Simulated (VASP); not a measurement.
Here is a VASP 6.6.1 calculation.

File INCAR:

```
SYSTEM = AsH3
PREC = Accurate
ENCUT = 400
EDIFF = 1E-7
ISMEAR = 0
SIGMA = 0.01
LREAL = .FALSE.
LASPH = .TRUE.
NELM = 80
ALGO = Normal
ISIF = 2
LWAVE = .FALSE.
LCHARG = .FALSE.
GGA = MK
LUSE_VDW = .TRUE.
AGGAC = 0.0
PARAM1 = 0.1234
PARAM2 = 0.711357
ZAB_VDW = -1.8867
NBANDS = 12
ISYM = 0
```

Contents of KPOINTS:

```
Automatic mesh
0
G
  1 1 1
  0 0 0
```

File POSCAR:

```
AsH3                                    
1.0
   12.5572003111      0.0000000000      0.0000000000
    0.0000000000     13.0572003111      0.0000000000
    0.0000000000      0.0000000000     13.5572003111
  As              H             
     1     3
Selective dynamics
Direct
     0.5242353622000024    0.5072092103999992    0.4572508723000013   F   F   F
     0.5232520820333039    0.4114908037455250    0.5235243882956855   T   T   T
     0.5477478238870046    0.5751597638262167    0.5474368768548691   T   T   T
     0.4038029111756331    0.5213238326008973    0.4734786744177568   T   T   T
```

Potentials or basis: VASP PAW PBE potentials, release 64 (As, H).

Command:

```console
$ cat potpaw_PBE.64/As/POTCAR potpaw_PBE.64/H/POTCAR > POTCAR
$ mpirun -np 4 vasp_gam > vasp.out
```

Q: Estimate the largest force.

A: 0.048 eV/Å.

Q: Predict the gap between the frontier levels.

A: 5.82 eV.

Forces on the atoms (eV/Å):
```
As  -0.022 -0.004  0.042
H    0.021 -0.041 -0.010
H    0.032  0.035  0.002
H   -0.032  0.010 -0.034
```

Caveat: the PAW data sets were made with another functional, which shifts forces and pressure a little.

The rev-vdW-DF2 single point behind this (4 atoms in its input) needed 4.7 min on 4 MPI ranks of Intel Xeon Platinum 8488C (Sapphire Rapids). The host was shared, so the time is rough.
